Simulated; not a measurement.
FeBiO3 at a changed volume: Contact hyperfine fields

Cell: a measured structure from the Crystallography Open Database (COD), relaxed with PBE at fixed cell and then changed (volume scaled by 0.98, ions relaxed).

Space group R3c:H (No. 161); a = 5.5395, c = 13.7595 Å, γ = 120.00°.

```
site  Wyckoff  site symmetry       x       y       z
  Fe       6a             3.  0.6667  0.3333  0.3055
  Bi       6a             3.  0.0000  0.0000  0.1992
   O      18b              1  0.0168  0.4346  0.2416
```

One atom of each set is listed; the run and its k-mesh use a cell of 10 atoms with edges of 5.54, 5.54, 5.59 Å.

Level of theory: DFT, PBE, plane waves and PAW, scalar-relativistic, collinear spin, 420 eV cutoff, Γ-centred 7×8×7 k-points, Fermi–Dirac smearing 0.02 eV. Start moments as typed (μB): 5 on each Fe, none on the rest. The program fits them to the shells of the files, so those used differ somewhat.

B_c = (2μ₀/3)μB(ρ↑ − ρ↓), with the spin density averaged over the Thomson radius around the nucleus, 7.77 T per e/Å³, positive along the up direction of the run. The valence column is what the valence and semicore waves of the PAW files give as listed; the rest comes from solving these waves and the inner shells again in each spin's potential.

(1) What moments and contact fields does each site carry?

Answers

(1) The cell's net moment is 0.00 μB. One atom of each set is listed; on Fe, Bi and O some atoms of the set carry the same values with the opposite sign.

```tsv
site	m (μB)	B_c (T)	valence column (T)	rest (T)
Fe	3.43	-34.0	36.5	-70.6
Bi	0.00	10.7	10.7	0.0
O	0.07	0.7	1.6	-0.9
```

On Fe the field amounts to -9.9 T per μB of the site's moment: core polarisation sets it against the moment.

The moments were started parallel, and the run ended with some of them reversed. At this changed cell the PBE pressure is 6 GPa. The magnetic order is the one that the run reached from its start moments, not necessarily the measured one. Spin–orbit coupling is left out, which matters on Bi. Semilocal functionals underestimate core polarisation, so for a given moment the contact field on a magnetic ion comes out too small, by up to a factor of two. Orbital and dipolar fields are left out; they are small for half-filled shells and for d³ or d⁸ ions in regular octahedra, but can rival the contact field on other open-shell ions. Fields under about 2 T can be off by more than a tenth.

The relaxation (5 steps) took 2.4 min of wall time (9.3 min of CPU time) and 3.1 GiB at its peak, on 4 threads of AMD EPYC 9R45 96-Core Processor (Zen 5) (x86_64; 16 cores open to the job, memory cap 8.0 GiB, no GPU), a shared host with a load of 0.4 a core.
